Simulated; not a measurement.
input.yaml

```yaml
crystal:
  lattice:
    - [0.0, 1.6567853831, 1.6567853831]
    - [1.6567853831, 0.0, 1.6567853831]
    - [1.6567853831, 1.6567853831, 0.0]
  atoms:
    - { symbol: Co, position: [0.0, 0.0, 0.0] }
hamiltonian:
  xc: pbe
  pseudopotentials:
    kind: paw
    paw:
      Co: "pseudopotentials/Co.paw"
basis:
  ecutwfc: 420
  fft_grid_basis: typed
kpoints:
  mp_grid: { grid: [18, 18, 18], shift: [0, 0, 0] }
magnetization:
  spin_polarized: false
scf:
  occupations: { method: fermi_dirac, width: 0.1 }
  lower_state_search: "off"
output:
  stress: true
```

Output

```
Engine: dft, x86_64-unknown-linux-gnu
Pseudopotentials: kind: paw
Pseudopotential: Co, paw, valence charge 17, recommended cutoff 420 eV (normal) 
Functional definition: PBE
  parameter kappa = 0.804
  parameter beta = 0.06672455060314922
  exchange = pbe_x(kappa = kappa, mu = beta*pi^2/3)
  correlation = pbe_c(beta = beta)
Crystal: 1 atoms, lattice volume = 9.096 Å³
Basis set: ecut = 420 eV, 169 PW (Γ)
Bands: 13, of which v1, the nominal top of the filled ones, is band 9 counted from 1 (8 counted from 0)
Symmetry: 48 space group operations
Space group: Fm-3m (ITA 225), of the structure as read, at distance tolerance 2.1e-5 Å
k-points: 195 of 5832
Non-local potential: Co, projectors of the file, l = 0: 3, l = 1: 2, l = 2: 3, l = 3: 1
PAW form: soft (Blöchl's): semilocal exchange-correlation on the pseudo side does not see the compensation charge
PAW one-centre angular grid: Co, 590 points (default); XC on 64 Gauss nodes
Initial density: superposition of atomic densities (neutral atoms: chi_scale 0, normalization atom), corrected by the library's trained network
Initial wavefunctions: pseudopotential atomic-orbital guess
Functional: x = pbe(κ = 0.804, μ = 0.2195149727645171), c = pbe(β = 0.06672455060314922)
SCF iter   1: F=—  HF=-5125.844046 eV  |F-HF|=—  |Δ(HF+E_count)|=         —  Δρ=6.02e-3  dr2=1.42e-3  ethr=1.77e-3  ⟨swp⟩=5.1  Hψ=12761  notcnv=0
SCF iter   2: F=—  HF=-5125.843305 eV  |F-HF|=—  |Δ(HF+E_count)|=   7.41e-4  Δρ=1.74e-3  dr2=4.66e-5  ethr=8.33e-6  ⟨swp⟩=2.3  Hψ=5100  notcnv=0
SCF iter   3: F=—  HF=-5125.843117 eV  |F-HF|=—  |Δ(HF+E_count)|=   1.87e-4  Δρ=5.66e-4  dr2=6.53e-6  ethr=2.74e-7  ⟨swp⟩=2.5  Hψ=3923  notcnv=0
iter 4 did not close the SCF: its close was put off for the readings that it lacked (scf_convergence_deferred on its scf_iter line)
SCF iter   4: F=-5125.843098 eV  HF=-5125.843098 eV  |F-HF|=9.67e-9  |Δ(HF+E_count)|=   1.88e-5  Δρ=3.11e-5  dr2=1.65e-8  ethr=3.84e-8  ⟨swp⟩=2.9  Hψ=4329  notcnv=0
iter 5 did not close the SCF: its close was put off for the readings that it lacked (scf_convergence_deferred on its scf_iter line)
SCF iter   5: F=-5125.843098 eV  HF=-5125.843098 eV  |F-HF|=1.13e-10  |Δ(HF+E_count)|=   1.50e-8  Δρ=1.22e-6  dr2=3.16e-11  ethr=9.70e-11  ⟨swp⟩=2.3  Hψ=4125  notcnv=0
SCF iter   6: F=-5125.843098 eV  HF=-5125.843098 eV  |F-HF|=1.82e-12  |Δ(HF+E_count)|=  1.02e-10  Δρ=1.28e-7  dr2=2.63e-13  ethr=1.00e-12  ⟨swp⟩=1.5  Hψ=6291  notcnv=0
SCF 1 converged in 6 iterations: F = -5125.843098 eV  dr2 = 2.63e-13
SCF converged after 6 iterations
Free energy (F): -5125.843098 eV
Harris-Foulkes:  -5125.843098 eV  (|F-HF|=1.82e-12)
Internal energy: -5125.782507 eV  (E = F + TS)
E sigma→0 (E₀):  -5125.812803 eV
Entropy (-TS):   -0.060591 eV (-60.591 meV/atom)
Fermi energy:    23.023982 eV
--- Per-component energies (eV) ---
  E_band       = -176.480624
  E_kinetic    = 460.356422
  E_local      = -2574.834413  (includes V_loc(G=0)·N_el)
  E_nonlocal   = 452.795528
  E_hartree    = 1091.300365
  E_xc         = -161.268113
  E_vxc        = -208.280108  (∫ρ·V_xc dr)
  E_paw        = -1515.079284  (= ΣΔE_a)
  E_vpaw       = -489.118849  (= ΣTr[D̂ρ^β])
  E_aug_tail   = 0.000072  (compensation charges beyond the density's cutoff)
  E_ewald      = -2879.053083
  E_smearing   = -0.060591  (= −TS)
  E_closure    = 0.000000  (closes the sum)
  Σ components = -5125.843098   (vs F -5125.843098, Δ=0.00e0)
--- Stress (GPa, compression-positive) ---
       43.547544       0.000000       0.000000
       -0.000000      43.547544       0.000000
        0.000000      -0.000000      43.547544
  P = ⅓ Tr σ = 43.5475 GPa (435.475 kbar)
```

Command:

```sh
dft run input.yaml --threads 1 --pin off --max-ram 3584MiB --backend cpu --events-out ev --progress --plain --runs-dir out
```

On 1 thread of Intel(R) Xeon(R) Platinum 8259CL CPU @ 2.50GHz (Skylake/Cascade Lake) (shared host) this took about 2.3 s of wall time and 2.3 s of CPU time.
